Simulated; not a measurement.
WTe2 (2H monolayer) was relaxed with 5 functionals, cell and atoms free, the symmetry of the start kept (meshes: PBE 6×6×1, r2SCAN 12×12×1, PBEsol 12×12×1, LDA 12×12×1, HSE06 6×6×1). Spin-unpolarised throughout; all numbers are computed.

The r2SCAN result:
```xyz
3
Lattice="3.5604 0.0000 0.0000 -1.7802 3.0834 0.0000 0.0000 0.0000 31.6987" Properties=species:S:1:pos:R:3 pbc="T T F"
W     0.0000    2.0556    9.0000
Te    1.7802    1.0278   10.7926
Te    1.7802    1.0278    7.2074
```
Two periodic directions, a and b.

The sheet's in-plane cell has a = 3.560 Å, b = 3.560 Å (γ = 120.0°), and its outermost atoms lie 3.59 Å apart along the normal. W is surrounded by 6 Te at 2.73 Å; Te is surrounded by 3 W at 2.73 Å.

(1) How does the cell change with HSE06?

(2) What lattice does PBEsol give?

(3) Held at the r2SCAN cell, what mean stress do LDA and PBE find, and does its sign point to their own minimum?

Answers

(1) a = 3.519 Å; the area differs by -2.3 % from r2SCAN's. W is surrounded by 6 Te at 2.71 Å; Te is surrounded by 3 W at 2.71 Å.

(2) a = 3.495 Å; the area differs by -3.6 % from r2SCAN's. W has 6 Te at 2.71 Å; Te has 3 W at 2.71 Å.

(3) Not in every case. LDA -3.51 N/m, and its relaxed area is -4.9 % from r2SCAN's; PBE +0.54 N/m, and its relaxed area is -0.1 % from r2SCAN's. Compression counts positive, so a positive stress asks for a larger cell. For PBE the signs differ: the stress is read with the atoms held, and they move too when that functional relaxes the cell.

Timing: 7 timed runs behind this (inputs of 3 atoms) took 8 s to 1.9 min of wall time each (median 9.9 s), on 2 threads of AMD EPYC 7R13 (Zen 3), plus one NVIDIA H100 GPU for 5 of the runs. Among them: LDA single point, 8 s on 2 threads; HSE06 relaxation, 1.9 min on one NVIDIA H100 GPU, with 2 threads. This isn't a like-for-like benchmark. The hosts were shared, so the times are rough. The program was a development build.
